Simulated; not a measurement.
Runs of the program on AlP. It takes space group Pm-3m (No. 221, cubic). Conventional cell: a = 3.559 Å, b = 3.559 Å, c = 3.559 Å, α = 90.00°, β = 90.00°, γ = 90.00°. Al (site symmetry m-3m) is surrounded by 8 P at 3.08 Å. P (site symmetry m-3m) is surrounded by 8 Al at 3.08 Å. The cell was built by a generator and needn't be a form met in nature.

```tsv
level	gap on the mesh (eV)	pressure (GPa)	relaxed volume (Å³/atom)
revPBE	none	0.0	15.35
revPBE+D4	none	0.0	(a)
revPBE+D3(BJ)	none	0.0	13.97
RPBE+D4	none	0.0	14.11
```

Alike in all rows: task relaxation of cell and atoms; potentials or basis built-in PAW; no spin polarisation; cell relaxed; k mesh 8 × 8 × 8; cutoff (eV) 420; smearing fermi-dirac 0.05 eV.

Q: Fill in the values left out.

A: (a) 14.16.

Caveats: the volume moved by over 15 %; the plane-wave basis is chosen anew once the cell has moved, so the energies of steps on either side of that aren't comparable; the PAW data sets come from PBE, with cores solved anew for the run's functional, which leaves a small shift of forces and pressure; pairwise dispersion overbinds metals, which lowers pressure and volume (some runs).

A gap of «none» marks a metal or a gap under the smearing width.

Runs at the PBE level aren't shown here.

Wall times with 2 atoms in the input: revPBE+D3(BJ) cell relaxation, 5.6 s; revPBE cell relaxation, 7.2 s; RPBE+D4 cell relaxation, 8.6 s; revPBE+D4 cell relaxation, 8.7 s. They ran on 2 threads of Intel Xeon at 2.7 GHz. This isn't a like-for-like benchmark. The hosts were shared, so the times are rough. The program was a development build.
